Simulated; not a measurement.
Method: DFT PBE, scalar-relativistic, plane waves, PAW. Settings: cutoff 420 eV, Γ-centred meshes spaced at most about 0.3 Å⁻¹, and about 0.25 Å⁻¹ or finer for metals (2π included), Gaussian smearing. No spin polarisation.

All energies are static (0 K, no zero-point motion).

Two forms of Ga2SnO2 were relaxed alike.

A.

```yaml
crystal:
  lattice:
    - [1.58623, 0.91581, 10.27405]
    - [-1.58623, 0.91581, 10.27405]
    - [0.00000, -1.83162, 10.27405]
  atoms:
    - { symbol: Ga, position: [0.41718, 0.41718, 0.41718] }
    - { symbol: Ga, position: [0.58282, 0.58282, 0.58282] }
    - { symbol: Sn, position: [0.00000, 0.00000, 0.00000] }
    - { symbol: O, position: [0.77270, 0.77270, 0.77270] }
    - { symbol: O, position: [0.22730, 0.22730, 0.22730] }
```

B.

```yaml
crystal:
  lattice:
    - [3.18040, 0.00000, 0.00000]
    - [-1.59020, 2.75431, 0.00000]
    - [0.00000, 0.00000, 9.40157]
  atoms:
    - { symbol: Ga, position: [0.33333, 0.66667, 0.27463] }
    - { symbol: Ga, position: [0.66667, 0.33333, 0.72537] }
    - { symbol: Sn, position: [0.00000, 0.00000, 0.00000] }
    - { symbol: O, position: [0.66667, 0.33333, 0.34653] }
    - { symbol: O, position: [0.33333, 0.66667, 0.65347] }
```

Task: Which is lower in energy, and by how much?

Result: They are level within the accuracy (3 meV/atom apart, with B the lower in these runs). A has space group R-3m (No. 166), 17.9 Å³/atom and no gap on its mesh; B has space group P-3m1 (No. 164), 16.5 Å³/atom and no gap. In A, Ga is surrounded by 3 O at 1.96 Å, 3 Sn at 3.17 Å and 6 Ga at 3.17 Å; Sn is surrounded by 6 Ga at 3.17 Å and 6 Sn at 3.17 Å; O has 3 Ga at 1.96 Å. In B, around Ga lie 3 O at 1.96 Å, 3 Sn at 3.17 Å and 6 Ga at 3.18 Å; around Sn lie 6 Ga at 3.17 Å and 6 Sn at 3.18 Å; O has 3 Ga at 1.96 Å. Both come from invented guesses. The lowest form computed isn't among them: it has space group P6_3/mmc (No. 194), 16.6 Å³/atom and lies 38 meV/atom below the best shown.

For metals, differences of a few meV/atom aren't resolved. No dispersion correction is applied, so the spacing and binding between layers, chains or molecules are poorly described (R-3m, P-3m1), and this can change margins and order among such cells. Cells relaxed within their symmetry can be saddle points. Some structure types and database cells were kept out of the candidates from the start, so a known form may be missing.
